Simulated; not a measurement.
**Polymorphs of Ta3AlN4**

Computed with an electronic-structure code, DFT PBE, scalar-relativistic, plane waves, PAW. All cells share a 420 eV cutoff and Γ-centred k meshes spaced at most about 0.3 Å⁻¹ (about 0.25 or finer for metals, 2π included). No spin polarisation.

Formation energies are uncorrected and refer to the elements' standard structures at the same level (N₂ as a molecule).

Temperature and zero-point effects are left out. The comparison covers the computed candidates alone. These runs have no spin–orbit coupling, which can matter for Ta.

Invented guesses were relaxed alike, and ends that match in structure were merged. ΔE counts from the first row. Coordination counts N atoms around Al and Ta (those within 1.25 times the shortest such distance or 1.15 times the sum of covalent radii, 1.27 where that leaves under three; a plus sign parts nearer from farther groups; a slash parts the counts of unlike sites). The ends were matched against large subsets of the Crystallography Open Database and the Materials Project, so a missing match doesn't prove that a structure is unreported.

| # | reached from | type and space group | atoms | Å³/atom | coordination | ΔE (meV/atom) | gap on mesh (eV) | in databases |
| --- | --- | --- | --- | --- | --- | --- | --- | --- |
| 1 | Ta and Al ordered on tungsten carbide sites | P-6m2 (No. 187) | 8 | 10.5 | Ta 6, Al 6 | 0 | 0.00 | no match |
| 2 | Ta and Al ordered on nickel arsenide sites | P-3m1 (No. 164) | 8 | 10.3 | Ta 6, Al 6 | 53 | 0.00 | no match |
| 3 | Ta and Al ordered on rock salt sites | Cmmm (No. 65) | 8 | 10.3 | Ta 6, Al 6 | 86 | 0.00 | no match |
| 4 | Ta and Al ordered on rock salt sites | Pmmm (No. 47) | 8 | 10.3 | Ta 6, Al 6 | 111 | 0.00 | no match |
| 5 | Ta and Al ordered on rock salt sites | P4/mmm (No. 123) | 8 | 10.4 | Ta 6, Al 6 | 132 | 0.00 | no match |
| 6 | Ta and Al ordered on tungsten carbide sites | P-6m2 (No. 187) | 8 | 10.6 | Ta 6, Al 6 | 144 | 0.00 | no match |
| 7 | Ta and Al ordered on rock salt sites | I4/mmm (No. 139) | 8 | 10.4 | Ta 4+2/6, Al 2+4 | 171 | 0.00 | no match |
| 8 | Ta and Al ordered on rock salt sites | Pm-3m (No. 221) | 8 | 10.5 | Ta 6, Al 6 | 249 | 0.00 | no match |

The lowest: Space group P-6m2 (No. 187), hexagonal, a = 2.934 Å, c = 11.264 Å. Around Ta on a site of symmetry 3m lie 6 N at 2.23 Å, 1 Al at 2.73 Å and 7 Ta at 2.90–2.93 Å; around Ta on a site of symmetry -6m2 lie 6 N at 2.23 Å and 8 Ta at 2.90–2.93 Å; Al is surrounded by 6 N at 2.13 Å and 2 Ta at 2.73 Å; N on its first site has 3 Al at 2.13 Å and 3 Ta at 2.23 Å; N on its second site is surrounded by 6 Ta at 2.23 Å. Its energy over the elements is −0.98 eV/atom. A negative formation energy is needed for stability but isn't enough: competing phases decide. An observed structure of this formula, if there is one, may be missing.

```cif
data_structure
_symmetry_space_group_name_H-M 'P-6m2'
_symmetry_Int_Tables_number 187
_cell_length_a 2.9343
_cell_length_b 2.9343
_cell_length_c 11.2638
_cell_angle_alpha 90.000
_cell_angle_beta 90.000
_cell_angle_gamma 120.000
_cell_volume 83.99
loop_
_atom_site_label
_atom_site_type_symbol
_atom_site_symmetry_multiplicity
_atom_site_Wyckoff_symbol
_atom_site_fract_x
_atom_site_fract_y
_atom_site_fract_z
_atom_site_occupancy
Ta1 Ta 2 g 0.00000 0.00000 0.24252 1
Ta2 Ta 1 b 0.00000 0.00000 0.50000 1
Al1 Al 1 a 0.00000 0.00000 0.00000 1
N1 N 2 i 0.66667 0.33333 0.88607 1
N2 N 2 i 0.66667 0.33333 0.37138 1
```

The second: Space group P-3m1 (No. 164), trigonal, a = 2.911 Å, c = 11.282 Å. Ta on a site of symmetry -3m is surrounded by 6 N at 2.23 Å and 8 Ta at 2.91–2.96 Å; Ta on a site of symmetry 3m has 6 N at 2.25–2.26 Å, 1 Al at 2.68 Å and 7 Ta at 2.91–2.96 Å; Al is surrounded by 6 N at 2.05 Å and 2 Ta at 2.68 Å; N on its first site has 3 Al at 2.05 Å and 3 Ta at 2.26 Å; 1 more site not described. Counting N atoms around Al and Ta, the first and the second both have Ta 6, Al 6. Cells relaxed within their symmetry can be saddle points.

```
CELL_PARAMETERS angstrom
2.91077 0.00000 0.00000
-1.45538 2.52080 0.00000
0.00000 0.00000 11.28224
ATOMIC_POSITIONS crystal
Ta 0.00000 0.00000 0.50000
Ta 0.00000 0.00000 0.23770
Ta 0.00000 0.00000 0.76230
Al 0.00000 0.00000 0.00000
N 0.33333 0.66667 0.10432
N 0.33333 0.66667 0.62930
N 0.66667 0.33333 0.37070
N 0.66667 0.33333 0.89568
```

Some structure types and database cells were kept out of the candidates from the start, so a known form may be missing.
